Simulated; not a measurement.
Input

```yaml
crystal:
  lattice:
    - [4.5369977358, 0.0, 0.0]
    - [0.0, 4.5369977358, 0.0]
    - [0.0, 0.0, 4.5369977358]
  atoms:
    - { symbol: K, position: [0.0, 0.0, 0.0] }
hamiltonian:
  xc: rpbe
  pseudopotentials:
    kind: paw
    paw:
      K: "pseudopotentials/K.paw"
basis:
  ecutwfc: 420
  fft_grid_basis: typed
kpoints:
  mp_grid: { grid: [8, 8, 8], shift: [0, 0, 0] }
magnetization:
  spin_polarized: false
scf:
  occupations: { method: fermi_dirac, width: 0.1 }
  lower_state_search: "off"
output:
  stress: true
```

and its output:

```
Engine: dft, aarch64-unknown-linux-gnu
Pseudopotentials: kind: paw
Pseudopotential: K, paw, valence charge 9, recommended cutoff 420 eV (normal) 
Functional definition: RPBE
  parameter kappa = 0.804
  parameter beta = 0.06672455060314922
  exchange = rpbe_x(kappa = kappa, mu = beta*pi^2/3)
  correlation = pbe_c(beta = beta)
Crystal: 1 atoms, lattice volume = 93.391 Å³
Basis set: ecut = 420 eV, 1839 PW (Γ)
Bands: 9, of which v1, the nominal top of the filled ones, is band 5 counted from 1 (4 counted from 0)
Symmetry: 48 space group operations
Space group: Pm-3m (ITA 221), of the structure as read, at distance tolerance 4.5e-5 Å
k-points: 35 of 512
Non-local potential: K, projectors of the file, l = 0: 3, l = 1: 2, l = 2: 2
PAW form: soft (Blöchl's): semilocal exchange-correlation on the pseudo side does not see the compensation charge
PAW frozen core: K, regenerated for the run's functional, and the local potential with it (the file was generated under x = pbe(κ = 0.804, μ = 0.2195149727645171), c = pbe(β = 0.06672455060314922))
PAW one-centre angular grid: K, 110 points (default); XC on 64 Gauss nodes
Initial density: superposition of atomic densities (neutral atoms: chi_scale 0, normalization atom), corrected by the library's trained network
Initial wavefunctions: pseudopotential atomic-orbital guess
Functional: x = rpbe, c = pbe(β = 0.06672455060314922)
SCF iter   1: F=—  HF=-1541.993392 eV  |F-HF|=—  |Δ(HF+E_count)|=         —  Δρ=1.60e-3  dr2=1.62e-3  ethr=1.77e-3  ⟨swp⟩=5.5  Hψ=2302  notcnv=0
SCF iter   2: F=—  HF=-1541.993661 eV  |F-HF|=—  |Δ(HF+E_count)|=   2.69e-4  Δρ=9.41e-4  dr2=9.43e-4  ethr=1.80e-5  ⟨swp⟩=1.8  Hψ=683  notcnv=0
SCF iter   3: F=—  HF=-1541.994475 eV  |F-HF|=—  |Δ(HF+E_count)|=   8.13e-4  Δρ=3.97e-4  dr2=1.57e-4  ethr=1.05e-5  ⟨swp⟩=2.5  Hψ=490  notcnv=0
SCF iter   4: F=—  HF=-1541.994463 eV  |F-HF|=—  |Δ(HF+E_count)|=   1.12e-5  Δρ=8.78e-5  dr2=7.86e-6  ethr=1.74e-6  ⟨swp⟩=2.8  Hψ=482  notcnv=0
SCF iter   5: F=—  HF=-1541.994464 eV  |F-HF|=—  |Δ(HF+E_count)|=   9.17e-7  Δρ=3.87e-5  dr2=1.32e-6  ethr=8.74e-8  ⟨swp⟩=2.1  Hψ=452  notcnv=0
SCF iter   6: F=-1541.994464 eV  HF=-1541.994464 eV  |F-HF|=4.58e-9  |Δ(HF+E_count)|=   4.93e-7  Δρ=2.91e-6  dr2=7.11e-9  ethr=1.11e-9  ⟨swp⟩=2.1  Hψ=1090  notcnv=0
SCF 1 converged in 6 iterations: F = -1541.994464 eV  dr2 = 7.11e-9
SCF converged after 6 iterations
Free energy (F): -1541.994464 eV
Harris-Foulkes:  -1541.994464 eV  (|F-HF|=4.58e-9)
Internal energy: -1541.968412 eV  (E = F + TS)
E sigma→0 (E₀):  -1541.981438 eV
Entropy (-TS):   -0.026052 eV (-26.052 meV/atom)
Fermi energy:    1.044971 eV
--- Per-component energies (eV) ---
  E_band       = -152.236443
  E_kinetic    = 251.985227
  E_local      = -818.234521  (includes V_loc(G=0)·N_el)
  E_nonlocal   = 12.008102
  E_hartree    = 296.664339
  E_xc         = -134.333572
  E_vxc        = -163.082972  (∫ρ·V_xc dr)
  E_paw        = -785.302490  (= ΣΔE_a)
  E_vpaw       = -28.238716  (= ΣTr[D̂ρ^β])
  E_aug_tail   = -0.000003  (compensation charges beyond the density's cutoff)
  E_ewald      = -364.706189
  E_core_change = -0.049305  (= ΣΔE_core)
  E_smearing   = -0.026052  (= −TS)
  E_closure    = -0.000000  (closes the sum)
  Σ components = -1541.994464   (vs F -1541.994464, Δ=0.00e0)
--- Stress (GPa, compression-positive) ---
       -0.153881      -0.000000       0.000000
        0.000000      -0.153881       0.000000
        0.000000       0.000000      -0.153881
  P = ⅓ Tr σ = -0.1539 GPa (-1.539 kbar)
```

Command:

```sh
dft run input.yaml --threads 2 --pin off --max-ram 5120MiB --backend cpu --events-out ev --progress --plain --runs-dir out
```

On 2 threads of Arm Neoverse V1 (shared host) this took about 0.88 s of wall time and 1.6 s of CPU time.
